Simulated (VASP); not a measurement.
## YN (strained rocksalt), PBE single-point calculation: the unnamed code's output and VASP's

```yaml
crystal:
  lattice:
    - [-0.02385, 2.44868, 2.44868]
    - [2.44868, -0.02385, 2.44868]
    - [2.44868, 2.44868, -0.02385]
  atoms:
    - { symbol: Y, position: [0.00000, 0.00000, 0.00000] }
    - { symbol: N, position: [0.50000, 0.50000, 0.50000] }
```

The unnamed code printed

```
SCF 1 converged in 6 iterations: F = -4236.076085 eV  dr2 = 1.12e-11
  greatest PAW one-centre occupation: 0.993 electrons in one spin orbital (limit 2), on the Y atom at site 0 (counted from 0), in its partial waves of l = 0
NSCF: frozen V_eff on 7 k-points
SCF converged after 6 iterations
Free energy (F): -4236.076085 eV
Harris-Foulkes:  -4236.076085 eV  (|F-HF|=5.46e-12)
Internal energy: -4236.076077 eV  (E = F + TS)
E sigma→0 (E₀):  -4236.076081 eV
Entropy (-TS):   -0.000009 eV (-0.004 meV/atom)
Fermi energy:    11.822437 eV
--- Per-component energies (eV) ---
  E_band       = -54.782948
  E_kinetic    = 436.309617
  E_local      = -613.703846  (includes V_loc(G=0)·N_el)
  E_nonlocal   = 94.657899
  E_hartree    = 188.822597
  E_xc         = -235.382032
  E_vxc        = -278.046633  (∫ρ·V_xc dr)
  E_paw        = -2952.041026  (= ΣΔE_a)
  E_vpaw       = -71.645310  (= ΣTr[D̂ρ^β])
  E_aug_tail   = 0.000096  (compensation charges beyond the density's cutoff)
  E_ewald      = -1154.739382
  E_smearing   = -0.000009  (= −TS)
  E_closure    = 0.000000  (closes the sum)
  Σ components = -4236.076085   (vs F -4236.076085, Δ=0.00e0)
--- Forces (eV/Å), atoms counted from 1 ---
  atom   1  Y      0.00000000     0.00000000    -0.00000000
  atom   2  N      0.00000000    -0.00000000    -0.00000000
  max |Σ_I F_I| component: 4.21e-30 eV/Å
--- Stress (GPa, compression-positive) ---
       -1.447414       1.173754       1.173754
        1.173754      -1.447414       1.173754
        1.173754       1.173754      -1.447414
  P = ⅓ Tr σ = -1.4474 GPa (-14.474 kbar)
--- Band table (eV; the first three rows and the last of 116) ---
  k-point 0: bands = ["-29.1848", "-8.8556", "-8.8556", "-8.8494", "-1.1408", "11.6798", "11.6798", "11.7415", "14.7511", "14.7511", "14.9205", "15.7058"]
  k-point 1: bands = ["-29.1746", "-8.9684", "-8.8625", "-8.8581", "-0.9787", "11.0648", "11.3460", "11.4117", "14.8549", "14.9930", "15.1516", "16.2694"]
  k-point 2: bands = ["-29.1479", "-9.2488", "-8.8802", "-8.8790", "-0.5632", "9.8810", "10.6706", "10.7531", "15.0973", "15.6243", "15.7743", "17.4670"]
  k-point 115: bands = ["-29.0691", "-9.9161", "-8.9420", "-8.9420", "0.5265", "7.6965", "9.4392", "9.4392", "17.3339", "18.0328", "18.0328", "18.2829"]
```

Datasets and cutoffs are each program's own. VASP's cell holds 16 valence electrons and the unnamed code's 16. The unnamed code's stress includes a Pulay correction; VASP's doesn't.

Task: What does VASP give for the same cell and level of theory?

Result: gap between bands v and c 0.18 eV; least direct gap 0.60 eV; pressure -1.6 GPa.

From OUTCAR

```
k-points           NKPTS =    116   k-points in BZ     NKDIM =    116   number of bands    NBANDS=     15

   NELECT =      16.0000    total number of electrons

   dimension x,y,z NGX =    28 NGY =   28 NGZ =   28
   dimension x,y,z NGXF=    56 NGYF=   56 NGZF=   56

  energy-cutoff  :      520.00
  volume of cell :       29.79
      direct lattice vectors                 reciprocal lattice vectors
    -0.023852204  2.448676420  2.448676420    -0.201232399  0.203211857  0.203211857
     2.448676420 -0.023852204  2.448676420     0.203211857 -0.201232399  0.203211857
     2.448676420  2.448676420 -0.023852204     0.203211857  0.203211857 -0.201232399

 k-points in reciprocal lattice and weights: KPOINTS created by Atomic Simulation Env
   0.00000000  0.00000000  0.00000000       0.001
   0.10000000 -0.00000000 -0.00000000       0.006
   0.20000000 -0.00000000 -0.00000000       0.006
   0.30000000 -0.00000000  0.00000000       0.006
   0.40000000 -0.00000000 -0.00000000       0.006
   0.50000000  0.00000000  0.00000000       0.003
   0.10000000  0.10000000 -0.00000000       0.006
   0.20000000  0.10000000 -0.00000000       0.012
   ...

 E-fermi :   4.1575

 k-point     1 :       0.0000    0.0000    0.0000
  band No.  band energies     occupation
      1     -36.8821      2.00000
      2     -16.5427      2.00000
      3     -16.5427      2.00000
      4     -16.5364      2.00000
      5      -8.8268      2.00000
      6       4.0167      1.99825
      7       4.0167      1.99825
      8       4.0781      1.96292
      9       7.0837      0.00000
     10       7.0837      0.00000
     11       7.2529      0.00000
     12       8.0261      0.00000
     13       9.0793      0.00000
     14       9.0793      0.00000
     15      14.8088      0.00000

 k-point     2 :       0.1000   -0.0000   -0.0000
  band No.  band energies     occupation
      1     -36.8719      2.00000
      2     -16.6552      2.00000
      3     -16.5496      2.00000
      4     -16.5452      2.00000
      5      -8.6626      2.00000
      6       3.3991      2.00000
      7       3.6831      2.00000
      8       3.7488      2.00000
      9       7.1871      0.00000
     10       7.3255      0.00000
     11       7.4841      0.00000
     12       8.5922      0.00000
     13       9.5662      0.00000
     14       9.5673      0.00000
     15      15.4263      0.00000

 k-point     3 :       0.2000   -0.0000   -0.0000
  band No.  band energies     occupation
      1     -36.8453      2.00000
      2     -16.9349      2.00000
      3     -16.5674      2.00000
      4     -16.5661      2.00000
      5      -8.2420      2.00000
      6       2.2117      2.00000
      7       3.0083      2.00000
      8       3.0908      2.00000
      9       7.4288      0.00000
     10       7.9567      0.00000
     11       8.1065      0.00000
     12       9.7940      0.00000
     13      10.7323      0.00000
     14      10.7396      0.00000
     15      16.8841      0.00000

 k-point     4 :       0.3000   -0.0000    0.0000
  band No.  band energies     occupation
      1     -36.8121      2.00000
      2     -17.2531      2.00000
      3     -16.5918      2.00000
      4     -16.5892      2.00000
      5      -7.7296      2.00000
      6       1.0885      2.00000
      7       2.3775      2.00000
      8       2.4741      2.00000
      9       7.9750      0.00000
     10       8.8470      0.00000
     11       9.0053      0.00000
     12      10.8661      0.00000
     13      12.1190      0.00000
     14      12.1354      0.00000
     15      17.7417      0.00000

 k-point     5 :       0.4000   -0.0000   -0.0000
  band No.  band energies     occupation
      1     -36.7851      2.00000
      2     -17.4928      2.00000
      3     -16.6123      2.00000
      4     -16.6067      2.00000
      5      -7.3100      2.00000
      6       0.2986      2.00000
      7       1.9577      2.00000
      8       2.0632      2.00000
      9       8.8596      0.00000
     10       9.7530      0.00000
     11       9.9269      0.00000
     12      11.1052      0.00000
     13      13.3620      0.00000
     14      13.3854      0.00000
     15      17.4860      0.00000

 k-point     6 :       0.5000    0.0000    0.0000
  band No.  band energies     occupation
      1     -36.7747      2.00000
      2     -17.5807      2.00000
      3     -16.6201      2.00000
      4     -16.6133      2.00000
      5      -7.1458      2.00000
      6       0.0114      2.00000
      7       1.8122      2.00000
      8       1.9207      2.00000
      9       9.5937      0.00000
     10      10.1766      0.00000
     11      10.3820      0.00000
     12      10.6535      0.00000
     13      13.9614      0.00000
     14      13.9899      0.00000
     15      17.5028      0.00000

 ...

  Total       -0.2978696     -0.2978696     -0.2978696      0.2182964      0.2182964      0.2182964
  in kB      -16.0181750    -16.0181750    -16.0181750     11.7390640     11.7390640     11.7390640
  external PRESSURE =     -16.0181750 kB  Pullay stress =       0.0000000 kB

 POSITION                                       TOTAL-FORCE (eV/Angst)
 -----------------------------------------------------------------------------------
      0.00000      0.00000      0.00000         0.000000     -0.000000     -0.000000
      2.43675      2.43675      2.43675        -0.000000      0.000000      0.000000
 -----------------------------------------------------------------------------------
    total drift:                                0.000000      0.000000      0.000000

  FREE ENERGIE OF THE ION-ELECTRON SYSTEM (eV)
  ---------------------------------------------------
  free  energy   TOTEN  =       -18.2241175168 eV

  energy  without entropy=      -18.2241083952  energy(sigma->0) =      -18.22411296
```

Run time: the PBE single point behind this (2 atoms in its input) took 64 s (wall time) on one MPI rank of Intel Xeon Platinum 8488C. Launch command: `mpirun -np 1 vasp_std`. The host was shared, so the time is rough.
